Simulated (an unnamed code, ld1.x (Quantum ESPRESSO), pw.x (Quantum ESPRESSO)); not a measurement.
From atom to crystal: TM potential for hafnium

ld1.x (Quantum ESPRESSO) 7.5 input, shortened:

```
&input
   title='Hf', zed=72., rel=1, dft='PW', iswitch=3,
   config='[Xe] 4f14 5d2 5f-2 6s1.5 6p0'
 /
 &inputp
   pseudotype=2, tm=.true., lloc=0,
   nlcc=.true.
 /
4
6P  2  1   0.00   0.00  3.50  3.50  0.0
5D  3  2   2.00   0.00  1.80  1.80  0.0
5F  4  3  -2.00  -0.10  2.85  2.85  0.0
6S  1  0   1.50   0.00  2.55  2.55  0.0
 &test
   configts(1)='5d2 6s1.5 6p0'
 /
```

Crystal test: fcc Hf in pw.x 7.5, no spin, 13³ k-points, Fermi–Dirac smearing 0.01 Ry, cutoffs 50/200 Ry. The reference is all-electron LAPW (unnamed code) with the same functional, mesh and smearing; V0 and B0 come from Birch–Murnaghan fits to the pressures at five volumes. Errors are pseudo minus all-electron; Δ is the rms difference of the E(V) curves that follow from these fits, minima aligned, over ±6 % about the mean V0. Mesh and smearing are coarse, so the numbers serve the comparison and aren't converged zero-temperature values; the lattice is a test structure that the element need not adopt.

| V (Å³/atom) | P all-electron (GPa) | P pseudo (GPa) |
| --- | --- | --- |
| 19.718 | 6.82 | 7.28 |
| 20.237 | 3.42 | 3.76 |
| 20.756 | 0.36 | 0.59 |
| 21.275 | -2.39 | -2.25 |
| 21.794 | -4.85 | -4.80 |

All-electron: a0 = 4.367 Å (V0 = 20.82 Å³/atom), B0 = 114.6 GPa.

Pseudopotential: mean pressure error (GPa): +0.24; a0 (Å): 4.370; a0 error (%): +0.06; B0 error (%): +2.9; Δ (meV/atom): 1.1. The largest radius (3.50 bohr) exceeds half the bond length (2.91 bohr), so the spheres overlap, which is one possible source of error among others.

Q: At the middle volume, how do free energy and pressure move when the wave cutoff is lowered (ecutrho kept at four times it)?

A:

```json
{"cutoff (Ry)": "22", "shift of F (meV/atom)": "+123.8", "shift of P (GPa)": "-4.74"}
{"cutoff (Ry)": "30", "shift of F (meV/atom)": "+4.1", "shift of P (GPa)": "-0.23"}
{"cutoff (Ry)": "40", "shift of F (meV/atom)": "+1.3", "shift of P (GPa)": "-0.00"}
```

The run at the middle volume (84 k-points, 6 iterations) took about 8.3 s on one core of a shared host (Neoverse-V1, 32 threads, 247 GiB, load 19).
